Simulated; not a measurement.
Computed with an electronic-structure code, DFT PBE, scalar-relativistic, plane waves, PAW. All cells share a 420 eV cutoff and Γ-centred k meshes spaced about 0.3 Å⁻¹ or finer (0.25 for metals, 2π included). No spin polarisation in the final relaxations.

Temperature and zero-point effects are left out. All come from trial cells, and lower structures may exist.

Question: Which of these relaxed structures of RbAg4 is the lowest in energy?
A.

```
Rb Ag
1.0
     5.61757    0.00000    0.00000
    -2.80879    4.86496    0.00000
     0.00000    0.00000    6.48769
Rb Ag
1 4
Cartesian
  0.0000 0.0000 3.2438
  2.8088 0.0000 0.0000
  -1.4044 2.4325 0.0000
  1.4044 2.4325 0.0000
  0.0000 0.0000 0.0000
```

B.

```
Rb Ag
1.0
     5.72447    0.00000    0.00000
    -2.86224    4.95754    0.00000
     0.00000    0.00000    9.99902
Rb Ag
2 8
Cartesian
  0.0000 0.0000 0.0000
  0.0000 0.0000 4.9995
  1.4311 2.4788 7.6485
  -1.4311 2.4788 7.6485
  2.8622 0.0000 7.6485
  1.4311 2.4788 2.3505
  -1.4311 2.4788 2.3505
  2.8622 0.0000 2.3505
  0.0000 3.3050 0.0000
  2.8622 1.6525 0.0000
```

C.

```
Rb Ag
1.0
    -2.34562    2.34562    5.94637
     2.34562   -2.34562    5.94637
     2.34562    2.34562   -5.94637
Rb Ag
1 4
Cartesian
  0.0000 0.0000 0.0000
  2.3456 0.0000 2.9732
  0.0000 2.3456 2.9732
  0.0000 0.0000 4.5393
  0.0000 0.0000 7.3534
```

D.

```
Rb Ag
1.0
     5.77955    0.00000    0.00000
    -2.88978    5.00524    0.00000
     0.00000    0.00000    4.64857
Rb Ag
1 4
Direct
  0.66667 0.33333 0.00000
  0.33333 0.66667 0.00000
  0.16399 0.83601 0.50000
  0.16399 0.32799 0.50000
  0.67201 0.83601 0.50000
```

Answer: A. It has space group P6/mmm (No. 191); the next, B, with space group P6/mmm (No. 191), lies 11 meV/atom higher. Counting all near atoms (those within 1.25 times the shortest distance at each site; a plus sign parts nearer from farther groups; a slash parts the counts of unlike sites), the lowest has Rb 2, Ag 6/6+2 and the next has Rb 12/6+12, Ag 6/6+6. Even the lowest lies +0.10 eV/atom against the elements.

The k mesh leaves some 4 meV/atom of noise in the energy of each metallic cell. Cells relaxed within their symmetry can be saddle points; a later kick test found a lower structure for RbAg4 P6/mmm. Some candidate types were left out of the draw beforehand, so a known form may be missing.

Cost: 8 of the runs behind this (PBE cell relaxation; inputs of 5 to 10 atoms) took 25 s to 2.1 min of wall time each (median 71 s), on one thread of Intel Xeon Platinum 8259CL (Skylake/Cascade Lake). Launch command: `dft run input.yaml --threads 1 --pin off --max-ram 2560MiB --backend cpu --events-out ev --progress --plain --runs-dir out`. The hosts were shared, and the program was a development build.
